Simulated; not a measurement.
# LaSi (element-swapped structure): how the settings move a single-point run

Aim: see which settings change the result for LaSi (element-swapped structure), by how much, and at what cost.

Computed with an electronic-structure code (reference: DFT PBE, plane waves, PAW, scalar-relativistic, no spin polarisation, unless a step's input says otherwise).

1 further run of the same task is left out (it didn't finish).

**1. The system as given**

Symmetry: Cmcm, No. 63, orthorhombic system. Conventional cell: a = 4.427 Å, b = 13.368 Å, c = 6.550 Å, α = 90.00°, β = 90.00°, γ = 90.00°. Around Si (site symmetry m) lie 2 Si at 2.55 to 2.72 Å and 7 La at 3.06 to 3.22 Å. La (site symmetry m2m) is surrounded by 8 Si at 3.06 to 3.22 Å. La (site symmetry m2m) has 6 Si at 3.07 to 3.09 Å as nearest neighbours.

Coordinates:

```
Si La
1.0
     4.42722    0.00000    0.00000
     2.21361   -6.68405    0.00000
     0.00000    0.00000   -6.55004
Si La
4 4
Cartesian
  2.2136 -1.3093 -2.9101
  4.4272 -5.3748 -6.1851
  4.4272 -5.3748 -3.6400
  2.2136 -1.3093 -0.3650
  2.2136 -6.0388 -1.6375
  4.4272 -0.6453 -4.9125
  2.2136 -3.6675 -4.9125
  4.4272 -3.0165 -1.6375
```

**2. Reference**

Contents of input.yaml:

```yaml
crystal:
  lattice:
    - [4.427223, 0.0, 0.0]
    - [2.213611, -6.684048, 0.0]
    - [0.0, 0.0, -6.550037]
  atoms:
    - { symbol: Si, position: [0.40206, 0.19588, 0.44428] }
    - { symbol: Si, position: [0.59794, 0.80412, 0.94428] }
    - { symbol: Si, position: [0.59794, 0.80412, 0.55572] }
    - { symbol: Si, position: [0.40206, 0.19588, 0.05572] }
    - { symbol: La, position: [0.04827, 0.90346, 0.25] }
    - { symbol: La, position: [0.95173, 0.09654, 0.75] }
    - { symbol: La, position: [0.22565, 0.5487, 0.75] }
    - { symbol: La, position: [0.77435, 0.4513, 0.25] }
  symmetry: { tolerance: 0.0003 }
kpoints:
  mp_grid: { grid: [4, 4, 3], shift: [0, 0, 0] }
magnetization:
  spin_polarized: false
scf:
  occupations: { method: fermi_dirac }
hamiltonian:
  pseudopotentials: { kind: paw }
  xc: pbe
basis:
  ecutwfc: 420
output:
  forces: true
  stress: true
  eigenvalues: true
```

The run is started by

```console
$ dft run input.yaml --threads 1 --pin off --max-ram 2560MiB --backend cpu --events-out ev --progress --plain --runs-dir out
```

The program printed, shortened:

```text
Warning: RAYON_NUM_THREADS=1 ignored (pool sized by the plan → 1); use --threads N
[...]
Pseudopotentials: kind: paw
Pseudopotential: Si, paw, valence charge 4, recommended cutoff 420 eV (normal), Si.paw
Pseudopotential: La, paw, valence charge 11, recommended cutoff 420 eV (normal), La.paw
Functional definition: PBE
[...]
Crystal: 8 atoms, lattice volume = 193.827 Å³
Basis set: ecut = 420 eV, 3765 PW (Γ), exchange–correlation on 60×96×90 points (8 copies of the dense FFT grid, shifted against one another)
Bands: 38, of which v1, the nominal top of the filled ones, is band 30 counted from 1 (29 counted from 0)
Symmetry: 8 space group operations
Space group: Cmcm (ITA 63), of the structure as read, at distance tolerance 1.7e-3 Å
k-points: 14 of 48
[...]
SCF iter   1: F=—  HF=-27549.412684 eV  |F-HF|=—  |Δ(HF+E_count)|=         —  Δρ=3.05e-3  dr2=5.30e-2  ethr=1.77e-3  ⟨swp⟩=6.6  Hψ=2762  notcnv=0
[...]
SCF iter   6: F=-27549.406488 eV  HF=-27549.406488 eV  |F-HF|=6.73e-10  |Δ(HF+E_count)|=   1.11e-7  Δρ=5.32e-6  dr2=6.38e-8  ethr=1.67e-10  ⟨swp⟩=9.2  Hψ=2937  notcnv=0
[...]
SCF converged after 6 iterations
Free energy (F): -27549.406488 eV
[...]
E sigma→0 (E₀):  -27549.314129 eV
Entropy (-TS):   -0.184719 eV (-23.090 meV/atom)
Fermi energy:    11.269523 eV
[...]
--- Forces (eV/Å), atoms counted from 1 ---
  atom   1  Si     0.00000002     0.41958448     0.49455313
  atom   2  Si    -0.00000002    -0.41958448     0.49455313
  atom   3  Si    -0.00000002    -0.41958448    -0.49455313
  atom   4  Si     0.00000002     0.41958448    -0.49455313
  atom   5  La     0.00000000     0.13224167    -0.00000000
  atom   6  La    -0.00000000    -0.13224167     0.00000000
  atom   7  La     0.00000001     0.16801342    -0.00000000
  atom   8  La    -0.00000001    -0.16801342     0.00000000
[...]
--- Stress (GPa, compression-positive) ---
        6.089383      -0.000000       0.000000
       -0.000000       3.527897      -0.000000
        0.000000      -0.000000       4.341981
  P = ⅓ Tr σ = 4.6531 GPa (46.531 kbar)
--- Band table (eV; the first three rows and the last of 14) ---
[...]
```

It took 8.3 s on 1 thread of Arm Neoverse V1, shared host; peak memory 0.43 GiB.

**3. Changing settings: dr2_threshold 1.0e-11**

input.yaml: that of step 2 with these lines changed.

```diff
@@ -21,2 +21,3 @@
   occupations: { method: fermi_dirac }
+  convergence: { dr2_threshold: 1.0e-11 }
 hamiltonian:
@@ -30 +31,5 @@
   eigenvalues: true
+  write_density: true
+  write_potential: true
+  elf: true
+  volumetric_format: npy
```

The run is started by

```console
$ dft run input.yaml --threads 1 --pin off --max-ram 2560MiB --backend cpu --events-out ev --progress --plain --runs-dir out
```

The program printed, shortened:

```text
Warning: RAYON_NUM_THREADS=1 ignored (pool sized by the plan → 1); use --threads N
[...]
[... 4 set-up lines as earlier in the session ...]
[...]
Crystal: 8 atoms, lattice volume = 193.827 Å³
Basis set: ecut = 420 eV, 3765 PW (Γ), exchange–correlation on 60×96×90 points (8 copies of the dense FFT grid, shifted against one another)
Bands: 38, of which v1, the nominal top of the filled ones, is band 30 counted from 1 (29 counted from 0)
[... 2 set-up lines as earlier in the session ...]
k-points: 14 of 48
[...]
SCF iter   1: F=—  HF=-27549.412684 eV  |F-HF|=—  |Δ(HF+E_count)|=         —  Δρ=3.05e-3  dr2=5.30e-2  ethr=1.77e-3  ⟨swp⟩=6.6  Hψ=2762  notcnv=0
[...]
SCF converged after 10 iterations
Free energy (F): -27549.406488 eV
[...]
E sigma→0 (E₀):  -27549.314129 eV
Entropy (-TS):   -0.184719 eV (-23.090 meV/atom)
Fermi energy:    11.269516 eV
[...]
--- Forces (eV/Å), atoms counted from 1 ---
  atom   1  Si     0.00000002     0.41957899     0.49452982
  atom   2  Si    -0.00000002    -0.41957899     0.49452982
  atom   3  Si    -0.00000002    -0.41957899    -0.49452982
  atom   4  Si     0.00000002     0.41957899    -0.49452982
  atom   5  La     0.00000000     0.13230967    -0.00000000
  atom   6  La    -0.00000000    -0.13230967     0.00000000
  atom   7  La     0.00000001     0.16810731    -0.00000000
  atom   8  La    -0.00000001    -0.16810731     0.00000000
[...]
--- Stress (GPa, compression-positive) ---
        6.089289      -0.000000       0.000000
       -0.000000       3.527904      -0.000000
        0.000000      -0.000000       4.342210
  P = ⅓ Tr σ = 4.6531 GPa (46.531 kbar)
--- Band table (eV; the first three rows and the last of 14) ---
[...]
```

It took 12 s on 1 thread of Arm Neoverse V1, shared host; peak memory 0.43 GiB.

The changed convergence setting doesn't alter the result here (within 0.5 meV/atom).

**4. Changed: xc_grid 1, accuracy low**

input.yaml: that of step 2 with these lines changed.

```diff
@@ -26,2 +26,3 @@
   ecutwfc: 420
+  xc_grid: 1
 output:
@@ -30 +31,2 @@
   eigenvalues: true
+accuracy: low
```

The run is started by

```console
$ dft run input.yaml --threads 1 --pin off --max-ram 2560MiB --backend cpu --events-out ev --progress --plain --runs-dir out
```

The program printed, shortened:

```text
Warning: RAYON_NUM_THREADS=1 ignored (pool sized by the plan → 1); use --threads N
[...]
[... 4 set-up lines as earlier in the session ...]
[...]
Crystal: 8 atoms, lattice volume = 193.827 Å³
Basis set: ecut = 420 eV, 3765 PW (Γ)
Bands: 38, of which v1, the nominal top of the filled ones, is band 30 counted from 1 (29 counted from 0)
[... 2 set-up lines as earlier in the session ...]
k-points: 14 of 48
[...]
SCF iter   1: F=—  HF=-27549.412786 eV  |F-HF|=—  |Δ(HF+E_count)|=         —  Δρ=3.05e-3  dr2=5.30e-2  ethr=1.77e-3  ⟨swp⟩=6.6  Hψ=2762  notcnv=0
[...]
SCF iter   6: F=-27549.406631 eV  HF=-27549.406631 eV  |F-HF|=5.31e-10  |Δ(HF+E_count)|=   1.09e-7  Δρ=5.31e-6  dr2=6.39e-8  ethr=1.67e-10  ⟨swp⟩=9.2  Hψ=2946  notcnv=0
[...]
SCF converged after 6 iterations
Free energy (F): -27549.406631 eV
[...]
E sigma→0 (E₀):  -27549.314272 eV
Entropy (-TS):   -0.184718 eV (-23.090 meV/atom)
Fermi energy:    11.269532 eV
[...]
--- Forces (eV/Å), atoms counted from 1 ---
  atom   1  Si     0.00000002     0.41980056     0.49456472
  atom   2  Si    -0.00000002    -0.41980056     0.49456472
  atom   3  Si    -0.00000002    -0.41980056    -0.49456472
  atom   4  Si     0.00000002     0.41980056    -0.49456472
  atom   5  La     0.00000000     0.13214384    -0.00000000
  atom   6  La    -0.00000000    -0.13214384     0.00000000
  atom   7  La     0.00000001     0.16783574    -0.00000000
  atom   8  La    -0.00000001    -0.16783574     0.00000000
[...]
--- Stress (GPa, compression-positive) ---
        6.090994      -0.000000       0.000000
       -0.000000       3.526895      -0.000000
        0.000000      -0.000000       4.342025
  P = ⅓ Tr σ = 4.6533 GPa (46.533 kbar)
--- Band table (eV; the first three rows and the last of 14) ---
[...]
```

Run time: 8.3 s. Hardware: 1 thread of Arm Neoverse V1, shared host; peak memory 0.42 GiB.

Changing the numerical grids and accuracy level hardly moves the energy: 0.0 meV/atom.

**5. Changing settings: symmetry.detect false, ecutwfc 29.4 Ry, tolerance left out**

input.yaml: that of step 2 with these lines changed.

```diff
@@ -14,3 +14,3 @@
     - { symbol: La, position: [0.77435, 0.4513, 0.25] }
-  symmetry: { tolerance: 0.0003 }
+  symmetry: { detect: false }
 kpoints:
@@ -25,3 +25,3 @@
 basis:
-  ecutwfc: 420
+  ecutwfc: "29.4 Ry"
 output:
```

The run is started by

```console
$ dft run input.yaml --threads 1 --pin off --max-ram 2560MiB --backend cpu --events-out ev --progress --plain --runs-dir out
```

The program printed, shortened:

```text
Warning: basis.ecutwfc = 400.00737781602356 eV is below the records' recommended 420 eV, and the density's cutoff is lower with it unless basis.ecutrho_ratio is high enough to keep the records' density cutoff: compare with a run at a higher cutoff
Warning: RAYON_NUM_THREADS=1 ignored (pool sized by the plan → 1); use --threads N
[...]
[... 4 set-up lines as earlier in the session ...]
[...]
Crystal: 8 atoms, lattice volume = 193.827 Å³
Basis set: ecut = 400.00737781602356 eV, 3555 PW (Γ), exchange–correlation on 60×96×90 points (8 copies of the dense FFT grid, shifted against one another)
Bands: 38, of which v1, the nominal top of the filled ones, is band 30 counted from 1 (29 counted from 0)
Symmetry: 1 space group operations
k-points: 26 of 48 (time reversal used)
[...]
SCF iter   1: F=—  HF=-27549.413279 eV  |F-HF|=—  |Δ(HF+E_count)|=         —  Δρ=3.06e-3  dr2=5.32e-2  ethr=1.77e-3  ⟨swp⟩=6.8  Hψ=4996  notcnv=0
[...]
SCF iter   6: F=-27549.404932 eV  HF=-27549.404932 eV  |F-HF|=1.76e-9  |Δ(HF+E_count)|=   1.27e-7  Δρ=5.29e-6  dr2=6.53e-8  ethr=1.67e-10  ⟨swp⟩=9.5  Hψ=5596  notcnv=0
[...]
SCF converged after 6 iterations
Free energy (F): -27549.404932 eV
[...]
E sigma→0 (E₀):  -27549.312573 eV
Entropy (-TS):   -0.184719 eV (-23.090 meV/atom)
Fermi energy:    11.269554 eV
[...]
--- Forces (eV/Å), atoms counted from 1 ---
  atom   1  Si     0.00000045     0.41966625     0.49452631
  atom   2  Si    -0.00000042    -0.41966547     0.49452330
  atom   3  Si    -0.00000050    -0.41966548    -0.49452406
  atom   4  Si     0.00000006     0.41966608    -0.49452531
  atom   5  La     0.00000026     0.13230922     0.00000553
  atom   6  La    -0.00000011    -0.13230849    -0.00000556
  atom   7  La     0.00000016     0.16803640    -0.00000506
  atom   8  La    -0.00000019    -0.16803805     0.00000462
[...]
--- Stress (GPa, compression-positive) ---
        6.089097      -0.000004       0.000000
       -0.000004       3.527816       0.000000
        0.000000       0.000000       4.342099
  P = ⅓ Tr σ = 4.6530 GPa (46.530 kbar)
--- Band table (eV; the first three rows and the last of 26) ---
[...]
```

It took 21 s on 1 thread of Arm Neoverse V1, shared host; peak memory 0.42 GiB.

Changing the use of symmetry and cutoff hardly moves the energy: +0.2 meV/atom. Cost: 21 s against 8.3 s.

**6. All runs together**

| run | ending | energy change | pressure (GPa) | gap (eV) | force (eV/Å) | cycles | time |
| --- | --- | --- | --- | --- | --- | --- | --- |
| reference | converged | 0 | 4.7 | 0.00 | 0.65 | 6 | 8.3 s |
| 1: dr2_threshold 1.0e-11 | converged | 0.0 meV/atom | 4.7 | 0.00 | 0.65 | 10 | 12 s |
| 2: xc_grid 1, accuracy low | converged | 0.0 meV/atom | 4.7 | 0.00 | 0.65 | 6 | 8.3 s |
| 3: symmetry.detect false, ecutwfc 29.4 Ry, tolerance left out | converged | +0.2 meV/atom | 4.7 | 0.00 | 0.65 | 6 | 21 s |

Times don't compare one to one where runs were asked for different outputs or read a saved state (see the inputs); cycles may leave out searches for a lower state.

Residual by cycle in the longest SCF loop of each run; runs are numbered as in the table. The quantity is the density residual dr2, in eV.

```
cycle  reference    run 1   run 2   run 3
    1      0.053    0.053   0.053  0.0532
    2     0.0119   0.0119  0.0119  0.0117
    3     4.6e-4   4.6e-4  4.6e-4  5.2e-4
    4     2.4e-5   2.4e-5  2.4e-5  2.4e-5
    5     1.5e-6   1.5e-6  1.5e-6  1.4e-6
    6     6.4e-8   6.4e-8  6.4e-8  6.5e-8
    7          -   2.7e-9       -       -
    8          -  1.8e-10       -       -
    9          -  1.3e-11       -       -
   10          -  4.4e-13       -       -
```

What this shows: Of the converged runs whose energies compare with the reference's, «symmetry.detect false, ecutwfc 29.4 Ry, tolerance left out» moves the energy most (+0.2 meV/atom). Run 3 ran under the cutoff that the potentials recommend, as the log warns, so basis error is mixed into its values.

Caveats on the reference run: its mesh is coarse for a cell with so small a gap or none; the structure is made up and not relaxed.
